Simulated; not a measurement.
SnS at a changed volume — ¹¹⁹Sn Mössbauer parameters

Cell: a structure deposited in the COD, relaxed with PBE at fixed cell and then changed (volume scaled by 0.94, ions relaxed).

Space group Pnma (No. 62); a = 11.0889, b = 3.9673, c = 4.1554 Å.

```
site  Wyckoff  site symmetry       x       y       z
  Sn       4c            .m.  0.1181  0.2500  0.0959
   S       4c            .m.  0.8537  0.2500  0.4744
```

One atom of each set is listed.

Method: Kohn–Sham DFT, PBE, plane waves and PAW, scalar-relativistic, 420 eV cutoff, Γ-centred 4×11×10 k-points, Fermi–Dirac smearing 0.02 eV.

Isomer shifts (against SnO₂) follow from the electron density at the nucleus, δ = α(ρ − ρ₀), with α = 0.099 mm s⁻¹ a₀³ and ρ₀ = 183191.44 a₀⁻³ from a line fitted to 8 measured compounds at this level of theory (rms miss 0.12 mm/s). ΔE_Q = ½eQV_zz(1 + η²/3)^½ with Q = -0.132 b for the 23.9 keV state.

**Question.** Give the isomer shift and quadrupole splitting of each Sn site.

**Answer.** 

```tsv
site	atoms	first shell	ρ − ρ₀ (a₀⁻³)	δ (mm/s)	ΔE_Q (mm/s)	η
Sn	4	3 S at 2.63–2.69 Å; also 3 S at 3.11–3.33 Å	33.6	3.32	0.91	0.32
```

The shift of Sn is typical of Sn(II), and the large splitting points to a stereochemically active lone pair.

Without spin–orbit coupling (the program notes it for Sn) the gradients can shift by some per cent, and by up to a factor of two, as the program warns. With a gap of 0.4 eV on this mesh, the gradients can still move by some per cent as the k-mesh gets denser. Shifts outside the range of the fitted compounds (-0.5 to 3.2 mm/s for Sn) are extrapolations.

Timing: the run behind this (8 atoms in its input) took 3 min on one thread of Intel Xeon Platinum 8488C (Sapphire Rapids), with a peak memory of 1 GiB. Launch command: `dft run input.yaml --threads 1 --pin off --max-ram 3072MiB --backend cpu --events-out ev --progress --plain --runs-dir out`. The host was shared, so the time is rough. The program was a development build.
